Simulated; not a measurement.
Molecular dynamics on a 1×1×1 supercell (4 atoms) of CdSnAs₂ (ordering on zincblende), relaxed with r2SCAN. Forces come from r2SCAN in a PAW code: a Langevin thermostat at fixed volume, 600 K, steps of 1.5 fs. Computed, non-magnetic; the trajectory is short and the cell small, so nothing here is a converged average. The structure comes from a prototype and may be hypothetical.

```yaml
crystal:
  lattice:
    - [2.1721968686, 1.2541184468, 7.0124900895]
    - [-2.1721968686, 1.2541184468, 7.0124900895]
    - [0.0, -2.5082368936, 7.0124900895]
  atoms:
    - { symbol: Cd, position: [1.0087300944, 0.0087300944, 0.0087300944] }
    - { symbol: Sn, position: [0.4927408475, 0.4927408475, 0.4927408475] }
    - { symbol: As, position: [0.3712437285, 0.3712437285, 0.3712437285] }
    - { symbol: As, position: [0.8772853297, 0.8772853297, 0.8772853297] }
kpoints:
  mp_grid: { grid: [4, 4, 4] }
hamiltonian:
  xc: r2scan
scf:
  occupations: { method: fermi_dirac, width: 0.052 }
md:
  ensemble: nvt_langevin
  temperature: 600
  timestep: 1.5
  n_steps: 40
  initial_velocities: maxwell_boltzmann
  seed: 6277
```

Run as `dft run input.yaml --threads 4 --pin off --max-ram 3686MiB --backend cpu --events-out ev --progress --plain --runs-dir out`. Wall time 5.4 min on 4 threads of Arm Neoverse V1, with other jobs on the host, load about 1.2 per core; peak host memory 0.8 GiB.

```
step  t (fs)  T (K)  free energy F from step 0 (meV/atom)  kinetic energy (meV/atom)  largest force (eV/Å)
   0       0    450                                   0.0                       58.2                  0.26
   1     1.5    453                                   0.0                       58.6                  0.25
   2       3    530                                   0.0                       68.5                  0.22
   3     4.5    585                                   0.1                       75.6                  0.21
   4       6    480                                   0.4                       62.1                  0.22
   5     7.5    499                                   0.7                       64.4                  0.23
   6       9    472                                   1.1                       61.0                  0.26
   7    10.5    382                                   1.5                       49.4                  0.29
   8      12    362                                   2.0                       46.8                  0.31
   9    13.5    368                                   2.5                       47.6                  0.33
  10      15    353                                   3.0                       45.6                  0.35
  11    16.5    293                                   3.5                       37.9                  0.36
  12      18    282                                   4.1                       36.5                  0.38
  13    19.5    262                                   4.6                       33.9                  0.39
  14      21    286                                   5.0                       36.9                  0.40
  15    22.5    277                                   5.5                       35.8                  0.41
  16      24    283                                   6.0                       36.6                  0.42
  17    25.5    294                                   6.5                       38.0                  0.42
  18      27    338                                   7.1                       43.7                  0.43
  19    28.5    369                                   7.8                       47.6                  0.44
  20      30    302                                   8.7                       39.0                  0.46
  21    31.5    320                                   9.6                       41.4                  0.48
  22      33    312                                  10.4                       40.3                  0.50
  23    34.5    249                                  11.1                       32.1                  0.52
  24      36    210                                  11.8                       27.1                  0.55
  25    37.5    216                                  12.5                       27.9                  0.58
  26      39    231                                  13.4                       29.9                  0.62
  27    40.5    255                                  14.4                       33.0                  0.66
  28      42    209                                  15.5                       27.0                  0.70
  29    43.5    222                                  16.7                       28.7                  0.75
  30      45    205                                  18.1                       26.5                  0.79
  31    46.5    187                                  19.5                       24.1                  0.85
  32      48    150                                  21.1                       19.4                  0.90
  33    49.5    152                                  22.9                       19.7                  0.95
  34      51    154                                  24.7                       19.9                  1.00
  35    52.5    150                                  26.5                       19.4                  1.05
  36      54    144                                  28.3                       18.7                  1.10
  37    55.5    121                                  30.2                       15.7                  1.15
  38      57    141                                  32.0                       18.3                  1.19
  39    58.5    158                                  33.7                       20.4                  1.24
  40      60    126                                  35.6                       16.3                  1.30
```

The temperature starts at 450 K, is lowest at step 37 (121 K, 55.5 fs) and ends at 126 K. The thermostat hasn't had time to restore it. The atoms start on their lattice sites with kinetic energy alone, so much of it first passes into potential energy. The first value is 3/4 of the setting, since velocities are drawn without the motion of the centre of mass and T is counted over all atoms. By the last step the atoms have moved 0.12 Å in the root mean square, the drift of the whole cell taken out, 0.17 Å at most.

Positions (Å) and forces (eV/Å) at step 40:
```
Cd   2.251   1.366   7.199    -0.634  -0.067  -0.298
Sn  -0.155  -0.089  10.360     0.852   0.858  -0.469
As  -0.021   0.087   7.764     0.562  -0.023   0.306
As  -0.057   0.042  18.378    -0.781  -0.768   0.461
```
